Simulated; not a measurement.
The calculation used DFT PBE, scalar-relativistic, plane waves, PAW. All cells share a 420 eV cutoff and Γ-centred k meshes spaced at most about 0.3 Å⁻¹ (about 0.25 or finer for metals, 2π included). Spin is collinear in cells that carry moments; the others ran without spin or lost their moments.

These are static total energies at zero pressure.

Question: Order these relaxed structures of LuPd2O2 by energy, lowest first, with the energy over the lowest of them.
A.
(parallel moments up to 0.5 μB)
```
CELL_PARAMETERS angstrom
3.31120 0.00000 0.00000
-1.65560 2.86758 0.00000
0.00000 0.00000 7.68658
ATOMIC_POSITIONS crystal
Lu 0.00000 0.00000 0.00000
Pd 0.66667 0.33333 0.61704
Pd 0.33333 0.66667 0.38296
O 0.66667 0.33333 0.14621
O 0.33333 0.66667 0.85379
```

B.
(no moments)
```
CELL_PARAMETERS angstrom
-2.13659 2.13659 4.22133
2.13659 -2.13659 4.22133
2.13659 2.13659 -4.22133
ATOMIC_POSITIONS crystal
Lu 0.50000 0.50000 0.00000
Pd 0.83812 0.83812 0.00000
Pd 0.16188 0.16188 0.00000
O 0.50000 0.00000 0.50000
O 0.00000 0.50000 0.50000
```

C.
(parallel moments up to 0.4 μB)
```
CELL_PARAMETERS angstrom
-1.59279 2.84044 3.99676
1.59279 -2.84044 3.99676
1.59279 2.84044 -3.99676
ATOMIC_POSITIONS crystal
Lu 0.00000 0.00000 0.00000
Pd 0.32404 0.82404 0.50000
Pd 0.67596 0.17596 0.50000
O 0.74038 0.50000 0.24038
O 0.25962 0.50000 0.75962
```

Answer: A (0 meV/atom), B (410 meV/atom), C (478 meV/atom). Forms: A P-3m1; B I4/mmm; C Immm. Counting O atoms around Lu and Pd (those within 1.25 times the shortest such distance or 1.15 times the sum of covalent radii; a plus sign parts nearer from farther groups; the shortest distance is added where it is long for a bond): A has Lu 6, Pd 3 from 2.6 Å; B has Lu 4, Pd 4 from 2.5 Å; C has Lu 4, Pd 4+2 from 2.5 Å. All come from invented guesses.

In I4/mmm an odd number of electrons in the primitive cell allows no gap without spin; a larger cell or a magnetic state could open one. A magnetic state wasn't ruled out in cells without spin, among them I4/mmm. Another magnetic order may lie lower. Cells relaxed within their symmetry can be saddle points. Some types were kept out of the candidates beforehand, so the set may lack a known form.
